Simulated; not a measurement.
## Cs2MnS2: single run

Launch command:

```bash
dft run input.yaml --threads 1 --pin off --max-ram 2560MiB --backend cpu --events-out ev --progress --plain --runs-dir out
```

input.yaml:

```yaml
crystal:
  lattice:
    - [0.0, 0.0, 6.57705]
    - [7.467569, 0.0, 0.0]
    - [3.733785, 7.04691, -3.288525]
  atoms:
    - { symbol: Mn, position: [0.25, 0.0, 0.0] }
    - { symbol: Mn, position: [0.75, 0.0, 0.0] }
    - { symbol: S, position: [0.90209, 0.27841, 0.80418] }
    - { symbol: S, position: [0.09791, 0.72159, 0.19582] }
    - { symbol: S, position: [0.59791, 0.08259, 0.19582] }
    - { symbol: S, position: [0.40209, 0.91741, 0.80418] }
    - { symbol: Cs, position: [0.14886, 0.19093, 0.29772] }
    - { symbol: Cs, position: [0.85114, 0.80907, 0.70228] }
    - { symbol: Cs, position: [0.35114, 0.48865, 0.70228] }
    - { symbol: Cs, position: [0.64886, 0.51135, 0.29772] }
  symmetry: { tolerance: 0.0003 }
kpoints:
  mp_grid: { grid: [3, 3, 3], shift: [0, 0, 0] }
magnetization:
  spin_polarized: false
scf:
  occupations: { method: fermi_dirac, width: 0.3 }
  n_extra_bands: 0
  max_iter: 50
hamiltonian:
  pseudopotentials: { kind: paw }
  xc: r2scan
basis:
  ecutwfc: 500
output:
  forces: true
  stress: true
  eigenvalues: true
```

Origin of the cell: a known structure type with other elements, at an estimated volume, so it need not be a known compound.

Output:

```
Error: inconsistent input (scf.n_extra_bands, scf.occupations.method): n_bands = 45 leaves no empty band above the 45 bands per channel that the deck's 90 electrons occupy, and the occupations search for the Fermi level (a smearing at a finite width, or tetrahedra): a level found among occupied bands alone can fill a metal as an insulator; raise scf.n_extra_bands until at least […]
```

**Question.** What went wrong?

**Answer.** It holds too few bands: `scf.n_extra_bands` typed as 0; `scf.occupations` typed as { method: fermi_dirac, width: 0.3 }. The program refused the input.

Cost: the run behind this (10 atoms in its input) lasted 0.3 s of wall time on one thread of Intel Xeon 6975P-C (Granite Rapids), with a peak memory of 0.11 GiB. The host was shared, and the program was a development build.
